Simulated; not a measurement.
An input (plane waves, PAW) for RbCl (rocksalt structure) that has something wrong with it:

```yaml
crystal:
  lattice:
    - [0.0, 3.3490431603, 3.3490431603]
    - [3.3490431603, 0.0, 3.3490431603]
    - [3.3490431603, 3.3490431603, 0.0]
  atoms:
    - { symbol: Rb, position: [0.5, 0.5, 0.5] }
    - { symbol: Cl, position: [0.0, 0.0, 0.0] }
basis:
  ecutwfc: 420
  ecutrho_ratio: 4
kpoints:
  mp_grid: { grid: [10, 10, 10] }
hamiltonian:
  xc: pbe
scf:
  occupations: { method: gaussian, width: 0.05 }
  max_iter: 75
output:
  forces: true
  stress: true
accuracy: [1, 2]
```

Launched as:
```sh
dft run input.yaml --threads 2 --pin off --max-ram 2662MiB --backend cpu --events-out ev --progress --plain --runs-dir out
```

**Question.** What is wrong with it?

**Answer.** A value of the wrong type. Against the sound input: accuracy: [1, 2] (the cap on iterations is only a precaution).

What the program printed:

```
Error: YAML parse error: error: line 22 column 11: expected string scalar
  --> <input>:22:11
   |
```

The input was refused before any iteration. Cost: 0.02 s on 2 threads of Arm Neoverse V1 (shared host), peak memory 0.022 GiB. The run before the change (PBE, 420 eV, 10×10×10 mesh) gave:

| run | P (GPa) | gap on the mesh (eV) | cell moment (μB) | largest force component (eV/Å) |
| --- | --- | --- | --- | --- |
| sound | 0.0 | 4.84 | – | 0.000 |

The start was a prototype's sites filled with these elements; the Crystallography Open Database holds the compound in this structure.

Of that run: Semilocal functionals underestimate band gaps, commonly by a third or more.
